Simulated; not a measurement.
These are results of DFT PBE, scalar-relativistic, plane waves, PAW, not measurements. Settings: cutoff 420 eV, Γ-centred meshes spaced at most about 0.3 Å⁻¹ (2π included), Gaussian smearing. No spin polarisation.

Each guess is relaxed in cell and atoms at zero pressure, on a coarse mesh first where it starts far from rest and then on a converged one. The steps can't lower the symmetry of the start, but it can rise. Energies are static (0 K, no zero-point motion).

Two unrelaxed guesses for BeZnF4:

Guess 1.

```yaml
crystal:
  lattice:
    - [0.00000, 3.60059, 3.60059]
    - [3.60059, 0.00000, 3.60059]
    - [3.60059, 3.60059, 0.00000]
  atoms:
    - { symbol: Be, position: [0.25000, 0.25000, 0.25000] }
    - { symbol: Zn, position: [0.50000, 0.50000, 0.50000] }
    - { symbol: F, position: [0.36472, 0.90585, 0.36472] }
    - { symbol: F, position: [0.36472, 0.36472, 0.36472] }
    - { symbol: F, position: [0.90585, 0.36472, 0.36472] }
    - { symbol: F, position: [0.36472, 0.36472, 0.90585] }
```

Guess 2.

```yaml
crystal:
  lattice:
    - [-2.54600, 2.54600, 3.60059]
    - [2.54600, -2.54600, 3.60059]
    - [2.54600, 2.54600, -3.60059]
  atoms:
    - { symbol: Be, position: [0.75000, 0.25000, 0.50000] }
    - { symbol: Zn, position: [0.50000, 0.50000, 0.00000] }
    - { symbol: F, position: [0.67144, 0.89608, 0.22464] }
    - { symbol: F, position: [0.67144, 0.44681, 0.77536] }
    - { symbol: F, position: [0.55319, 0.32856, 0.22464] }
    - { symbol: F, position: [0.10392, 0.32856, 0.77536] }
```

Question: Where do they end, and which end is lower?

Answer: Both fall into one structure. Guess 1: F-43m at 15.6 Å³/atom → F-43m at 21.6 Å³/atom; Guess 2: I-4m2 at 15.6 Å³/atom → F-43m at 21.6 Å³/atom. Conventional cell: a = 8.028 Å. Be is surrounded by 4 F at 1.56 Å; around Zn lie 4 F at 1.91 Å; F is surrounded by 1 Be at 1.56 Å and 1 Zn at 1.91 Å.

```
Be Zn F
1.0
     0.00000    4.01382    4.01382
     4.01382    0.00000    4.01382
     4.01382    4.01382    0.00000
Be Zn F
1 1 4
Direct
  0.25000 0.25000 0.25000
  0.50000 0.50000 0.50000
  0.36232 0.91303 0.36232
  0.36232 0.36232 0.36232
  0.91303 0.36232 0.36232
  0.36232 0.36232 0.91303
```

Ends held by symmetry can be saddle points.
